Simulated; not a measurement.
Theory: DFT PBE, scalar-relativistic, plane waves, PAW. Settings: cutoff 420 eV, Γ-centred meshes spaced at most about 0.3 Å⁻¹, and about 0.25 Å⁻¹ or finer for metals (2π included), Gaussian smearing. No spin polarisation.

These are static total energies at zero pressure.

Two relaxed structures of Ge₅Cl₃:

A.

```cif
data_structure
_symmetry_space_group_name_H-M 'P-3m1'
_symmetry_Int_Tables_number 164
_cell_length_a 4.1452
_cell_length_b 4.1452
_cell_length_c 31.9985
_cell_angle_alpha 90.000
_cell_angle_beta 90.000
_cell_angle_gamma 120.000
_cell_volume 476.16
loop_
_atom_site_label
_atom_site_type_symbol
_atom_site_symmetry_multiplicity
_atom_site_Wyckoff_symbol
_atom_site_fract_x
_atom_site_fract_y
_atom_site_fract_z
_atom_site_occupancy
Ge1 Ge 2 d 0.33333 0.66667 0.01101 1
Ge2 Ge 2 d 0.33333 0.66667 0.74711 1
Ge3 Ge 2 c 0.00000 0.00000 0.72299 1
Ge4 Ge 2 d 0.66667 0.33333 0.62096 1
Ge5 Ge 2 c 0.00000 0.00000 0.64509 1
Cl1 Cl 2 d 0.33333 0.66667 0.07920 1
Cl2 Cl 2 d 0.33333 0.66667 0.81522 1
Cl3 Cl 2 d 0.66667 0.33333 0.55285 1
```

B.

```cif
data_structure
_symmetry_space_group_name_H-M 'P-3m1'
_symmetry_Int_Tables_number 164
_cell_length_a 4.1525
_cell_length_b 4.1525
_cell_length_c 32.0315
_cell_angle_alpha 90.000
_cell_angle_beta 90.000
_cell_angle_gamma 120.000
_cell_volume 478.33
loop_
_atom_site_label
_atom_site_type_symbol
_atom_site_symmetry_multiplicity
_atom_site_Wyckoff_symbol
_atom_site_fract_x
_atom_site_fract_y
_atom_site_fract_z
_atom_site_occupancy
Ge1 Ge 2 c 0.00000 0.00000 0.11459 1
Ge2 Ge 2 d 0.33333 0.66667 0.09069 1
Ge3 Ge 2 d 0.33333 0.66667 0.01279 1
Ge4 Ge 2 d 0.66667 0.33333 0.37891 1
Ge5 Ge 2 d 0.33333 0.66667 0.35699 1
Cl1 Cl 2 c 0.00000 0.00000 0.18268 1
Cl2 Cl 2 d 0.66667 0.33333 0.44706 1
Cl3 Cl 2 d 0.33333 0.66667 0.28884 1
```

Task: Which form is favoured at zero pressure, and by what margin per atom?

Result: They are level within the accuracy (2 meV/atom apart, with B the lower in these runs). A has space group P-3m1 (No. 164), 29.8 Å³/atom and no gap on its mesh; B has space group P-3m1 (No. 164), 29.9 Å³/atom and a gap of 0.03 eV. Counting Cl atoms around Ge (those within 1.25 times the shortest such distance or 1.15 times the sum of covalent radii, 1.27 where that leaves under three; the shortest distance is added where it exceeds 1.18 times the sum of covalent radii; a slash parts the counts of unlike sites), A has Ge 1/3 from 3.8 Å and B has Ge 1/3 from 3.8 Å/3+6 from 5.9 Å. A and B both hold Ge–Ge nets. Both come from invented guesses.

For metals, differences of a few meV/atom aren't resolved. No dispersion correction is applied, so the spacing and binding between layers, chains or molecules are poorly described (P-3m1 at 29.8 Å³/atom, P-3m1 at 29.9 Å³/atom), and this can change margins and order among such cells. Cells relaxed within their symmetry can be saddle points.
